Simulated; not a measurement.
Input

```yaml
crystal:
  lattice:
    - [-2.0353616047, 2.0353616047, 2.0353616047]
    - [2.0353616047, -2.0353616047, 2.0353616047]
    - [2.0353616047, 2.0353616047, -2.0353616047]
  atoms:
    - { symbol: "Y", position: [0.0, 0.0, 0.0] }
hamiltonian:
  xc: r2scan
  pseudopotentials:
    kind: paw_fr
    paw:
      "Y": "pseudopotentials/Y.paw"
basis:
  ecutwfc: 500
  fft_grid_basis: typed
kpoints:
  mp_grid: { grid: [11, 11, 11], shift: [0, 0, 0] }
magnetization:
  noncollinear: true
  spin_orbit: true
scf:
  occupations: { method: fermi_dirac, width: 0.1 }
```

and its output:

```
Engine: dft, x86_64-unknown-linux-gnu
Pseudopotentials: kind: paw_fr
Pseudopotential: Y, paw_fr, valence charge 11, recommended cutoff 500 eV (meta_gga) 
Functional definition: r2SCAN
  parameter k0 = 0.174
  parameter k1 = 0.065
  parameter a1 = 4.9479
  exchange = r2scan_x(k0 = k0, k1 = k1, a1 = a1)
  correlation = r2scan_c
non-collinear run that drives no moment, with spin-orbit: no starting moment large enough to seed its density (crystal.atoms[].spin), no starting occupations that ask for one, no magnetisation constraint and no magnetic field, so the semilocal B_xc is pinned to zero
Crystal: 1 atoms, lattice volume = 33.728 Å³
Basis set: ecut = 500 eV, 887 PW (Γ), exchange–correlation on 108×108×108 points (64 copies of the dense FFT grid, shifted against one another)
Bands: 20, of which v1, the nominal top of the filled ones, is band 11 counted from 1 (10 counted from 0)
Symmetry: 48 space group operations + 48 with time reversal
Magnetic group: BNS 229.141 (UNI 1643), of the structure as read, at distance tolerance 3.2e-5 Å
k-points: 56 of 1331
Projection manifold: j_resolved (fully-relativistic pseudo-atomic orbitals)
Non-local potential: Y, projectors of the file, l = 0: 3, l = 1: 4, l = 2: 4, l = 3: 2
PAW form: soft (Blöchl's): semilocal exchange-correlation on the pseudo side does not see the compensation charge
PAW frozen core: Y, regenerated for the run's functional (the file was generated under x = pbe(κ = 0.804, μ = 0.2195149727645171), c = pbe(β = 0.06672455060314922))
PAW one-centre angular grid: Y, 590 points (default); XC on 160 Gauss nodes
Initial density: superposition of atomic densities (chi_scale 0.1, normalization cell)
Initial wavefunctions: pseudopotential atomic-orbital guess
Functional: x = r2scan, c = r2scan; τ floored in thin density (d = 2e-4 eV/Å³)
iter 1 solved again at ethr=1.42e-3 eV; its pass at ethr=3.10e-3 eV (dr2=1.56e-1 eV) is discarded
SCF iter   1: F=—  HF=-3854.916617 eV  |F-HF|=—  |Δ(HF+E_count)|=         —  Δρ=1.81e-2  dr2=1.63e-1  dr2_τ=5.52e-4  dr2_m=0.00e0 (ungated)  ethr=1.42e-3  |M|=0.00e0 ∫|m|=0.00e0 μB  |m|>n=0.0e0 m-floor=0.0e0 τ_xc=0.0e0  β_m=0.30  ⟨swp⟩=1.3  Hψ=4086  notcnv=0
spin=Noncollinear: Kerker preconditioning applied to the charge; magnetization (m_x, m_y, m_z) channels mix plain (no charge-response kernel on spin).
SCF iter   2: F=—  HF=-3854.974157 eV  |F-HF|=—  |Δ(HF+E_count)|=   5.75e-2  Δρ=1.51e-2  dr2=1.15e-1  dr2_τ=1.23e-4  dr2_m=0.00e0 (ungated)  ethr=1.42e-3  |M|=0.00e0 ∫|m|=0.00e0 μB  |m|>n=0.0e0 m-floor=0.0e0 τ_xc=0.0e0  β_m=0.47  ⟨swp⟩=2.0  Hψ=769  notcnv=0
SCF iter   3: F=—  HF=-3854.961280 eV  |F-HF|=—  |Δ(HF+E_count)|=   1.29e-2  Δρ=3.44e-3  dr2=5.67e-3  dr2_τ=1.37e-4  dr2_m=0.00e0 (ungated)  ethr=1.04e-3  |M|=0.00e0 ∫|m|=0.00e0 μB  |m|>n=0.0e0 m-floor=0.0e0 τ_xc=0.0e0  β_m=0.66  ⟨swp⟩=3.0  Hψ=1055  notcnv=0
SCF iter   4: F=—  HF=-3854.962896 eV  |F-HF|=—  |Δ(HF+E_count)|=   1.62e-3  Δρ=1.13e-3  dr2=5.52e-4  dr2_τ=2.11e-6  dr2_m=0.00e0 (ungated)  ethr=5.15e-5  |M|=0.00e0 ∫|m|=0.00e0 μB  |m|>n=0.0e0 m-floor=0.0e0 τ_xc=0.0e0  β_m=0.76  ⟨swp⟩=2.7  Hψ=898  notcnv=0
SCF iter   5: F=—  HF=-3854.962919 eV  |F-HF|=—  |Δ(HF+E_count)|=   2.31e-5  Δρ=8.16e-5  dr2=9.84e-7  dr2_τ=1.78e-7  dr2_m=0.00e0 (ungated)  ethr=5.02e-6  |M|=0.00e0 ∫|m|=0.00e0 μB  |m|>n=0.0e0 m-floor=0.0e0 τ_xc=0.0e0  β_m=0.88  ⟨swp⟩=2.5  Hψ=829  notcnv=0
SCF iter   6: F=—  HF=-3854.962926 eV  |F-HF|=—  |Δ(HF+E_count)|=   7.45e-6  Δρ=2.12e-5  dr2=1.14e-7  dr2_τ=8.76e-9  dr2_m=0.00e0 (ungated)  ethr=9.09e-10  |M|=0.00e0 ∫|m|=0.00e0 μB  |m|>n=0.0e0 m-floor=0.0e0 τ_xc=0.0e0  β_m=0.94  ⟨swp⟩=3.0  Hψ=1376  notcnv=0
SCF iter   7: F=-3854.962927 eV  HF=-3854.962927 eV  |F-HF|=8.16e-9  |Δ(HF+E_count)|=   2.44e-7  Δρ=4.47e-6  dr2=6.52e-9  dr2_τ=7.86e-11  dr2_m=0.00e0 (ungated)  ethr=9.09e-10  |M|=0.00e0 ∫|m|=0.00e0 μB  |m|>n=0.0e0 m-floor=0.0e0 τ_xc=0.0e0  ⟨swp⟩=2.0  Hψ=1103  notcnv=0
SCF 1 converged in 7 iterations: F = -3854.962927 eV  dr2 = 6.52e-9
SCF converged after 7 iterations
Magnetization: |M| = 0.0000 μB,  M = (+0.0000, +0.0000, +0.0000) μB
Absolute magnetization: 0.0000 μB (∫|m|)
  site 0: m = (+0.0000, +0.0000, +0.0000) μB, |m| = 0.0000 μB  (R = 1.45 Å)
Free energy (F): -3854.962927 eV
Harris-Foulkes:  -3854.962927 eV  (|F-HF|=8.16e-9)
Internal energy: -3854.889980 eV  (E = F + TS)
E sigma→0 (E₀):  -3854.926453 eV
Entropy (-TS):   -0.072947 eV (-72.947 meV/atom)
Fermi energy:    9.222446 eV
--- Per-component energies (eV) ---
  E_band       = -134.143714
  E_kinetic    = 303.472950
  E_local      = -620.936228  (includes V_loc(G=0)·N_el)
  E_nonlocal   = 49.536766
  E_hartree    = 195.994022
  E_xc         = -167.153325
  E_vxc        = -220.780850  (∫ρ·V_xc dr)
  E_paw        = -2836.814957  (= ΣΔE_a)
  E_vpaw       = -49.474416  (= ΣTr[D̂ρ^β])
  E_aug_tail   = 0.000003  (compensation charges beyond the density's cutoff)
  E_vtau       = 12.049887  (kinetic-family band-sum trace: ∫τ·v_τ [+ j·A + Jᵃ·Aᵃ] dr)
  E_ewald      = -778.835102
  E_core_change = -0.154109  (= ΣΔE_core)
  E_smearing   = -0.072947  (= −TS)
  E_closure    = 0.000000  (closes the sum)
  Σ components = -3854.962927   (vs F -3854.962927, Δ=0.00e0)
```

Launched by

```sh
dft run input.yaml --threads 1 --pin off --max-ram 3584MiB --backend cpu --events-out ev --progress --plain --runs-dir out
```

On 1 thread of Intel(R) Xeon(R) Platinum 8259CL CPU @ 2.50GHz (Skylake/Cascade Lake) (shared host) this took about 16 s of wall time and 15 s of CPU time.
